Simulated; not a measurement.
# YAs: the cost of one run

All numbers are computed with the Python package of the program. Level of theory: DFT PBEsol, all-electron LAPW.

The COD entry's cell or inner coordinates are ideal or old and differ from later refinements, so a difference from it is no clean test against experiment.

## 1. Starting point

Symmetry: Fm-3m, No. 225, cubic system. Conventional cell: a = 5.810 Å, b = 5.810 Å, c = 5.810 Å, α = 90.00°, β = 90.00°, γ = 90.00°. Y (site symmetry m-3m) has 6 As at 2.90 Å in its first shell of neighbours. As (site symmetry m-3m) is surrounded by 6 Y at 2.90 Å.

The script holds or builds the structure itself.

## 2. The code

The input, yas.py:

```python
# -*- coding: utf-8 -*-
'''All-electron equation of state of YAs.'''

import dft as az
from ase.eos import EquationOfState
from ase.units import GPa
import numpy as np

vectors0 = np.array([
    [0.0, 2.905, 2.905],
    [2.905, 0.0, 2.905],
    [2.905, 2.905, 0.0],
])
sites = [
    ('Y', [0.5, 0.5, 0.5]),
    ('As', [0.0, 0.0, 0.0]),
]


def make_crystal(cell):
    crystal = az.Crystal(lattice=az.Lattice.of(cell))
    for symbol, position in sites:
        crystal = crystal.atom(symbol, position)
    return crystal

volumes, energies = [], []
for scale in np.linspace(0.92, 1.08, 5):
    cell = vectors0 * scale ** (1 / 3)
    calculation = make_crystal(cell).calculation()
    calculation = calculation.functional('PBEsol')
    calculation = calculation.scf(tolerance=1e-10).occupations('fermi_dirac', width=0.05)
    calculation = calculation.kpoints(9, 9, 9)
    calculation = calculation.pseudopotentials('all_electron', lapw=True)
    rep = calculation.run().report
    volumes.append(abs(np.linalg.det(cell)) / len(sites))
    energies.append(rep['free_energy_ev'] / len(sites))
    print(f'{scale:.3f} {volumes[-1]:9.4f} A^3/atom {energies[-1]:16.5f} eV/atom  (estimated basis error {1000 * rep["lapw_basis_errors"]["total_ev_per_atom"]:.2f} meV/atom)')
v0, e0, bulk = EquationOfState(volumes, energies, eos='birchmurnaghan').fit()
print(f'V0 = {v0:.4f} A^3/atom, B0 = {bulk / GPa:.1f} GPa')
```

## 3. What the engine is handed

The package turns the script's settings into the engine's input (first run):

```yaml
crystal:
  lattice:
    - [0.0, 2.8253705401657765, 2.8253705401657765]
    - [2.8253705401657765, 0.0, 2.8253705401657765]
    - [2.8253705401657765, 2.8253705401657765, 0.0]
  atoms:
    - { symbol: "Y", position: [0.5, 0.5, 0.5] }
    - { symbol: As, position: [0.0, 0.0, 0.0] }
kpoints:
  mp_grid:
    grid: [9, 9, 9]
hamiltonian:
  xc: pbesol
  pseudopotentials:
    kind: all_electron
    lapw: {}
scf:
  convergence:
    dr2_threshold: 1.0e-10
  occupations:
    method: fermi_dirac
    width: 0.05
```

## 4. Running it

Run with:

```sh
$ python yas.py
```

What time and memory should one allow on 1 thread of Arm Neoverse V1, shared host?

About 58 s, with a peak of 0.43 GiB.
